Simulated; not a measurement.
**Kick test of a cell of SnS**

The structure comes from a generated guess, relaxed at this level; another structure or a mixture of phases may lie lower.

These are results of DFT PBE+D3(BJ), scalar-relativistic, plane waves, PAW, not measurements. Settings: cutoff 420 eV, Γ-centred mesh 16×16×16 on the computed 2-atom cell, Gaussian smearing of 0.10 eV; no spin polarisation.

The cell below (2 atoms, space group Pm-3m (No. 221)) is relaxed within its symmetry.

```cif
data_structure
_symmetry_space_group_name_H-M 'P 1'
_symmetry_Int_Tables_number 1
_cell_length_a 3.4899
_cell_length_b 3.4899
_cell_length_c 3.4899
_cell_angle_alpha 90.000
_cell_angle_beta 90.000
_cell_angle_gamma 90.000
_cell_volume 42.50
loop_
_atom_site_label
_atom_site_type_symbol
_atom_site_fract_x
_atom_site_fract_y
_atom_site_fract_z
_atom_site_occupancy
Sn1 Sn 0.00000 0.00000 0.00000 1
S1 S 0.50000 0.50000 0.50000 1
```

For the test a repeat of it with 4 atoms (edges 3.49, 3.49, 6.98 Å) was strained at random (σ = 1.5 % a component), the atoms were moved at random (σ = 0.05 Å), and all was relaxed again on a coarse 6×6×4 mesh (in the run’s order of axes) with 0.20 eV smearing, with no symmetry imposed.

Question: Does it come back?

Answer: It doesn't return. The energy falls by 141 meV/atom on that mesh, the volume changes by 22.5 %, and the end has space group P3m1 (No. 156) at a loose tolerance. Relaxed again on an 18×18×14 mesh with 0.10 eV smearing, the new structure lies 140 meV/atom below the first (mesh in the axes of the run's cell; the cell below is made exact in the group named). Space group P3m1 (No. 156), trigonal, a = 3.791 Å, c = 4.191 Å. Sn is surrounded by 3 S at 2.66 Å; around S lie 3 Sn at 2.66 Å.

Space group P3m1 (No. 156). a = 3.791 Å, b = 3.791 Å, c = 4.191 Å, α = 90.00°, β = 90.00°, γ = 120.00°
| atom | site | symmetry | x | y | z |
| --- | --- | --- | --- | --- | --- |
| Sn | 1a | 3m. | 0.0000 | 0.0000 | 0.0705 |
| S | 1b | 3m. | 0.3333 | 0.6667 | 0.4295 |

Wall times, where recorded: PBE+D3(BJ) single point (4 atoms), 2.7 s; PBE+D3(BJ) cell relaxation (3 runs, 2 to 4 atoms), 20 s to 4.6 min each. They ran on one thread of Arm Neoverse V2. Launch command: `dft run input.yaml --threads 1 --pin off --max-ram 2048MiB --backend cpu --events-out ev --progress --plain --runs-dir out`. Each time covers all that its run computed. The hosts were shared, so the times are rough. The program was a development build.
